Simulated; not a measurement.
**What a change of settings does: CaMg2 (C15 type)**

First run: DFT, r2SCAN, PAW with the program's default frozen-core files, scalar-relativistic.

Command: `dft run input.yaml --threads 2 --pin off --max-ram 5120MiB --backend cpu --events-out ev --progress --plain --runs-dir out` It took 19 s on 2 threads of Arm Neoverse V2, with other jobs on the host, peak memory 0.93 GiB.

```yaml
crystal:
  lattice:
    - [0.0, 4.3937031908, 4.3937031908]
    - [4.3937031908, 0.0, 4.3937031908]
    - [4.3937031908, 4.3937031908, 0.0]
  atoms:
    - { symbol: Ca, position: [0.125, 0.125, 0.125] }
    - { symbol: Ca, position: [-0.125, -0.125, -0.125] }
    - { symbol: Mg, position: [0.5, 0.5, 0.5] }
    - { symbol: Mg, position: [0.5, 0.5, 0.0] }
    - { symbol: Mg, position: [0.5, 0.0, 0.5] }
    - { symbol: Mg, position: [0.0, 0.5, 0.5] }
kpoints:
  mp_grid: { grid: [7, 7, 7] }
scf:
  occupations: { method: fermi_dirac, width: 0.05 }
hamiltonian:
  xc: r2scan
  pseudopotentials: { kind: paw }
output:
  forces: true
  stress: true
  eigenvalues: true
  efg: { contact_densities: true }
  populations: true
  bader: true
  dos: { projected: true, de: 0.2, e_range: [-14, 8] }
  write_density: true
  write_potential: true
  elf: true
  volumetric_format: npy
```

The cell comes from a relaxation on PAW files under the same functional, begun from a prototype that needn't be the stable phase.

It converges in 7 SCF iterations at a pressure of 0.01 GPa, cutoff 500 eV.

The input is then changed:

```diff
 kpoints:
-  mp_grid: { grid: [7, 7, 7] }
+  mp_grid: { grid: [10, 10, 10] }
 scf:
-  occupations: { method: fermi_dirac, width: 0.05 }
+  occupations: { method: tetrahedron }
 hamiltonian:
   populations: true
-  bader: true
-  dos: { projected: true, de: 0.2, e_range: [-14, 8] }
-  write_density: true
-  write_potential: true
-  elf: true
-  volumetric_format: npy
+basis:
+  ecutwfc: "18.4 Ry"
```

What does the second run give?

It converges in 7 SCF iterations, cutoff 250 eV, free energy +0.21 eV/atom against the first run's. More than one line changes, and not each need have an effect. Some of the changed settings are coarser than converged work would use.
